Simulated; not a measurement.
## A sheet of TiO2 under strain

A free-standing layer, 3 atoms in a cell of 2.870 × 2.870 Å at 120° (1H type), 2.25 Å between its outer nuclei, built from a prototype, its stability not tested in these runs. The program: PBE+D3(BJ), PAW, 420 eV, 12×12×1 mesh. It is strained by x per cent equally along both axes, atoms relaxed; y is the tensile stress along x per length. The small cell can't ripple, as a free sheet would under compression.

```
x (%) y (N/m)
 -4.0   -11.78
 -2.0    -5.45
  0.0     0.00
  2.0        ?
  4.0     8.52
  7.0    13.14
```

Fit y = c1 x + c2 x² to the other rows, give the stiffness, and predict the missing row.

Least squares on the rows shown. y = 2.547 x − 0.09672 x². The stiffness C11 + C12 is 100 c1 = 255 N/m, and the parabola would peak at x = 13 %, far outside the rows, so that is no strength. At x = 2.0 the fit asked for gives 4.71 N/m. The run gave 4.63 N/m, so the fit is 0.08 N/m too high, within twice the rms miss on the fitted rows (0.07 N/m).

Wall times with 3 atoms in the input, where recorded: PBE+D3(BJ) cell relaxation, 9.1 s; PBE+D3(BJ) relaxation (5 runs), 13 to 17 s each. They ran on 2 threads of Arm Neoverse V2. The times give a sense of scale, and aren't a controlled comparison. The hosts were shared, and the program was a development build.
